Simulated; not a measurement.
# MgF2: the band gap up the ladder of functionals

One table from this session's results is given with a row withheld; the runs are named, their logs left out.

Program: an electronic-structure code. PAW datasets, plane waves. The calculation is spin-unpolarised, and the structure need not be a phase that has been made.

### Starting point

The cell was relaxed beforehand with r2SCAN.

The sheet's in-plane cell has a = 2.937 Å, b = 2.937 Å (γ = 120.0°), and its outermost atoms lie 2.25 Å apart along the normal. Mg has 6 F at 2.04 Å; F has 3 Mg at 2.04 Å and 1 F at 2.25 Å.

Coordinates:

```
Mg F
1.0
     2.93740    0.00000    0.00000
    -1.46870    2.54387    0.00000
     0.00000    0.00000   28.41647
Mg F
1 2
Direct
  0.33333 0.66667 0.31672
  0.66667 0.33333 0.35632
  0.66667 0.33333 0.27712
```
Periodic in the plane only; c spans the vacuum.

Set-up of the first run:

The input, input.yaml:

```yaml
crystal:
  lattice:
    - [2.9374049583, 0.0, 0.0]
    - [-1.4687024792, 2.5438673151, 0.0]
    - [0.0, 0.0, 28.41646792]
  atoms:
    - { symbol: Mg, position: [0.3333333333, 0.6666666667, 0.3167177577] }
    - { symbol: F, position: [0.6666666667, 0.3333333333, 0.3563156436] }
    - { symbol: F, position: [0.6666666667, 0.3333333333, 0.2771198717] }
  periodic: [true, true, false]
kpoints:
  mp_grid: { grid: [12, 12, 1] }
  band_path:
    path:
      - [0, 0, 0]
      - [0.5, 0, 0]
      - [0.3333333333333, 0.3333333333333, 0]
      - [0, 0, 0]
    npoints: 10
hamiltonian:
  xc: pbe
scf:
  occupations: { method: fermi_dirac, width: 0.02 }
  n_extra_bands: 4
output:
  forces: true
  stress: true
  eigenvalues: true
```

On the command line:

```console
$ dft run input.yaml --threads 2 --pin off --max-ram 29491MiB --backend cpu --events-out ev --progress --plain --runs-dir out
```

Among the steps run: Band structure with PBE; r2SCAN; HSE06 at the same geometry; Single point with PBE0; Single point with LDA; r2SCAN0 at the same geometry; Hartree-Fock at the same geometry.

One of the session's tables, all rows but one given; the rest of the session is left out.

```
       level  gap (eV)
         PBE         ?
      r2SCAN      6.96
       HSE06      8.27
        PBE0      9.04
         LDA      5.84
     r2SCAN0      9.63
Hartree-Fock     17.81
```

**Question.** Estimate the row for PBE.

**Answer.** gap (eV): 6.06. In the column «gap (eV)» it lies between LDA (5.84) and r2SCAN (6.96).

Meshes: PBE 12×12×1, r2SCAN 12×12×1, HSE06 9×9×1, PBE0 9×9×1, LDA 12×12×1, r2SCAN0 9×9×1, Hartree-Fock 9×9×1

What this shows: The gap runs from 5.84 eV (LDA) to 17.81 eV (Hartree-Fock). PBE reaches 73 % of the HSE06 value, and r2SCAN 84 %. PBE0 lies 0.77 eV above HSE06, which differs from it by screening the long-range exchange.

Limits of these values: Warnings in the runs' records: stress exchange threshold loose, stress scf threshold loose, xc potential rough in thin density.

Timing: 7 timed runs behind this (inputs of 3 atoms) took 4.1 to 80 s of wall time each (median 38 s), on 2 threads of AMD EPYC 7R13 (Zen 3), plus one NVIDIA H100 GPU for 4 of the runs. Of these: LDA single point, 4.1 s on 2 threads; PBE band structure, 5.3 s on 2 threads; r2SCAN single point, 8.1 s on 2 threads; HSE06 single point, 38 s on one NVIDIA H100 GPU, with 2 threads; PBE0 single point, 48 s on one NVIDIA H100 GPU, with 2 threads; r2SCAN0 single point, 80 s on one NVIDIA H100 GPU, with 2 threads. Each time covers all that its run computed. The hosts were shared with other jobs. The program was a development build.
